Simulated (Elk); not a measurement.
**Rh (bcc type) with the speed of light scaled**

```xyz
1
Lattice="-1.5201 1.5201 1.5201 1.5201 -1.5201 1.5201 1.5201 1.5201 -1.5201" Properties=species:S:1:pos:R:3 pbc="T T T"
Rh    0.0000    0.0000    0.0000
```

This is a prototype cell at a chosen volume, and whether it is the ground state is a separate question.

Computed with Elk 11.2.3 (with local patches); functional PBE, with spin–orbit coupling. Settings: a Γ-centred 18×18×18 k mesh, Fermi–Dirac smearing of 0.082 eV, R·Kmax = 7.5, lmax = 8, sphere radii Rh 2.36 bohr, no spin polarisation. Methods: all-electron APW+lo with Dirac cores.

Elk's basis wasn't converged run by run.

The speed of light is multiplied by the factor in the first column at a fixed cell: 100 is the non-relativistic limit, and factors under 1 make relativity stronger than in nature. Core levels are depths below the Fermi level (valence top where gapped); d and s states are counted within 12 eV under the Fermi level.

```tsv
c/c0	N(EF), interpolated DOS (states/eV/atom)	Rh 3s (eV)	Rh 3p splitting (eV)	centre of filled d (eV)	filled s in the sphere (e)	sphere electrons − Z, Rh
1	2.25	592.6	24.88	-2.48	0.32	-1.615
1.15	2.23	584.7	18.47	-2.46	0.31	-1.602
5	2.12	562.8	0.93	-2.40	0.28	-1.562
100	2.11	561.6	0.00	-2.40	0.28	?
```

Problem. Give the missing entry: row "100", column "sphere electrons − Z, Rh".

Solution. -1.560.

Run times: 4 timed runs behind this took 4 to 5.7 min of wall time each, on one thread of Intel Xeon Platinum 8259CL (Skylake/Cascade Lake). Launch command: `OMP_NUM_THREADS=1 elk`. The hosts were shared with other jobs.
